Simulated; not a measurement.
**In₂Pt (Damiaoite) from its elements: all-electron against pseudopotential results**

```
In Pt
1.0
     0.00000    3.23848    3.23848
     3.23848    0.00000    3.23848
     3.23848    3.23848    0.00000
In Pt
2 1
Direct
  0.25000 0.25000 0.25000
  0.75000 0.75000 0.75000
  0.00000 0.00000 0.00000
```

The cell comes from a relaxation on PAW files under the same functional, begun from a database entry that needn't be the ground state.

All numbers are PBE results (scalar-relativistic) from the program, with a Γ-centred 10×10×10 k mesh, Fermi–Dirac smearing of 0.05 eV, no spin polarisation. Methods: LAPW: all electrons, basis error target 0.5 meV/atom; PAW: frozen-core files, cutoff 420 eV; norm-conserving: pseudopotentials, cutoff 1143 eV.

The elements are taken as In bct, Pt fcc, each relaxed on PAW files under the same functional and computed by the same method as the compound; zero-point and thermal terms are left out.

Spin–orbit coupling is left out, which matters for the heavy atoms. The norm-conserving files are those that the library serves for this functional.

Question: Give the formation energy by each method, with the residual pressure at this cell and the LAPW gap.

Answer: 

```tsv
method	ΔE(formation) (eV/atom)	P at this cell (GPa)	gap (eV)
LAPW	-0.473	-0.01	0.00
PAW	-0.474	-0.02	–
norm-conserving	-0.473	0.10	–
```

Question: Give the LAPW value for one formula unit in kJ/mol.

Answer: -0.473 eV/atom × 3 atoms × 96.485 kJ/(mol·eV) = -136.9 kJ/mol, at zero temperature and without zero-point motion.

Run times: 3 timed runs behind this (inputs of 3 atoms) took 4.2 to 45 s of wall time each, on 2 threads of Arm Neoverse V1. Launch command: `dft run input.yaml --threads 2 --pin off --max-ram 6144MiB --backend cpu --events-out ev --progress --plain --runs-dir out`. The hosts were shared, so the times are rough. The program was a development build.
